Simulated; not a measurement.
## Kick test of a cell of BeH2

The structure comes from a generated guess, relaxed at this level; another structure or a mixture of phases may lie lower.

Level of theory: DFT PBE, scalar-relativistic, plane waves, PAW. Cutoff 420 eV; k points 6×6×2 on the computed 24-atom cell (Γ-centred); Gaussian smearing, width 0.02 eV; no spin polarisation.

The cell below (24 atoms, space group P-62c (No. 190)) is relaxed within its symmetry.

```
Be H
1.0
     4.14348    0.00000    0.00000
    -2.07174    3.58836    0.00000
     0.00000    0.00000   14.84462
Be H
8 16
Direct
  0.66667 0.33333 0.84535
  0.33333 0.66667 0.34535
  0.00000 0.00000 0.59533
  0.00000 0.00000 0.09533
  0.66667 0.33333 0.65465
  0.33333 0.66667 0.15465
  0.00000 0.00000 0.40467
  0.00000 0.00000 0.90467
  0.66667 0.33333 0.75000
  0.33333 0.01205 0.87500
  0.98795 0.32128 0.87500
  0.67872 0.66667 0.87500
  0.33333 0.66667 0.25000
  0.01205 0.33333 0.37500
  0.32128 0.98795 0.37500
  0.66667 0.67872 0.37500
  0.67872 0.66667 0.62500
  0.98795 0.32128 0.62500
  0.33333 0.01205 0.62500
  0.00000 0.00000 0.50000
  0.66667 0.67872 0.12500
  0.32128 0.98795 0.12500
  0.01205 0.33333 0.12500
  0.00000 0.00000 0.00000
```

For the test it was strained at random (σ = 1.5 % a component), the atoms were moved at random (σ = 0.10 Å), and all was relaxed again on a coarse 6×6×1 mesh (in the run’s order of axes) with 0.10 eV smearing, with no symmetry imposed.

Task: Is the structure stable against such a distortion?

Result: It doesn't return. The energy falls by 12 meV/atom on that mesh, the volume changes by -8.9 %, and the end has space group Ama2 (No. 40) at a loose tolerance. Relaxed again on a 6×6×2 mesh with 0.02 eV smearing, the new structure lies 12 meV/atom below the first (mesh in the axes of the run's cell; the cell below is made exact in the group named). Space group Ama2 (No. 40), orthorhombic, a = 13.743 Å, b = 7.211 Å, c = 4.050 Å. Around Be on its first site lie 4 H at 1.43 Å; Be on its second site is surrounded by 4 H at 1.43 Å; around H on a site of symmetry m lie 2 Be at 1.43 Å; H on a site of symmetry 1 has 2 Be at 1.43 Å; 3 more sites not described.

```cif
data_structure
_symmetry_space_group_name_H-M 'Ama2'
_symmetry_Int_Tables_number 40
_cell_length_a 13.7427
_cell_length_b 7.2109
_cell_length_c 4.0498
_cell_angle_alpha 90.000
_cell_angle_beta 90.000
_cell_angle_gamma 90.000
_cell_volume 401.33
loop_
_atom_site_label
_atom_site_type_symbol
_atom_site_symmetry_multiplicity
_atom_site_Wyckoff_symbol
_atom_site_fract_x
_atom_site_fract_y
_atom_site_fract_z
_atom_site_occupancy
Be1 Be 8 c 0.65582 0.31371 0.00145 1
Be2 Be 8 c 0.90684 0.48854 0.50290 1
H1 H 4 b 0.75000 0.29700 0.85173 1
H2 H 8 c 0.62574 0.15007 0.17425 1
H3 H 8 c 0.65995 0.46003 0.23796 1
H4 H 8 c 0.58740 0.34124 0.73968 1
H5 H 4 a 0.00000 0.00000 0.84870 1
```

Wall times with 24 atoms in the input, where recorded: PBE single point, 2.6 s; PBE cell relaxation (3 runs), 18 s to 2.5 min each. They ran on one thread of AMD EPYC 7R43 (Zen 3). Launch command: `dft run input.yaml --threads 1 --pin off --max-ram 2560MiB --backend cpu --events-out ev --progress --plain --runs-dir out`. Each time covers all that its run computed. The hosts were shared with other jobs. The program was a development build.
